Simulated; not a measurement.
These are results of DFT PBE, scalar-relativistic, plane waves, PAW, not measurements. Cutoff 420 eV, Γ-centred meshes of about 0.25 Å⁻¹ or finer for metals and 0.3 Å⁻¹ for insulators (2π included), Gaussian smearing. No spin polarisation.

A search over trial structures of ReP₄Au₃ gave this relaxed cell.

```yaml
crystal:
  lattice:
    - [5.79593, 0.00000, 0.00000]
    - [0.00000, 5.79593, 0.00000]
    - [0.00000, 0.00000, 5.79593]
  atoms:
    - { symbol: Re, position: [0.00000, 0.00000, 0.00000] }
    - { symbol: P, position: [0.23325, 0.23325, 0.23325] }
    - { symbol: P, position: [0.23325, 0.76675, 0.76675] }
    - { symbol: P, position: [0.76675, 0.23325, 0.76675] }
    - { symbol: P, position: [0.76675, 0.76675, 0.23325] }
    - { symbol: Au, position: [0.00000, 0.00000, 0.50000] }
    - { symbol: Au, position: [0.00000, 0.50000, 0.00000] }
    - { symbol: Au, position: [0.50000, 0.00000, 0.00000] }
```

Question: Is it a true minimum?

Answer: As far as tested, yes. The phonons at Γ show no imaginary mode. (Phonon run: 6×6×6 k mesh, Gaussian smearing of 0.10 eV.) After random moves of the atoms it relaxes back. Other q points weren't tested. The optical modes at Γ run from 44 to 387 cm⁻¹. Re is surrounded by 4 P at 2.34 Å and 6 Au at 2.90 Å; around P lie 1 Re at 2.34 Å and 3 Au at 2.46 Å; Au has 4 P at 2.46 Å and 2 Re at 2.90 Å.

Spin–orbit coupling, which can matter for Au and Re, is left out. Phonons of metals hang on the k mesh and the smearing.

Wall-clock times, where recorded: PBE cell relaxation (8 atoms), 23 s on one thread; PBE phonon run, 73 s on 3 threads. They ran on AMD EPYC 9R45 (Zen 5). Launch command of the longer: `dft run input.yaml --threads 3 --pin off --max-ram 7680MiB --backend cpu --events-out ev --progress --plain --runs-dir out`. This isn't a like-for-like benchmark. The hosts were shared, so the times are rough. The program was a development build.
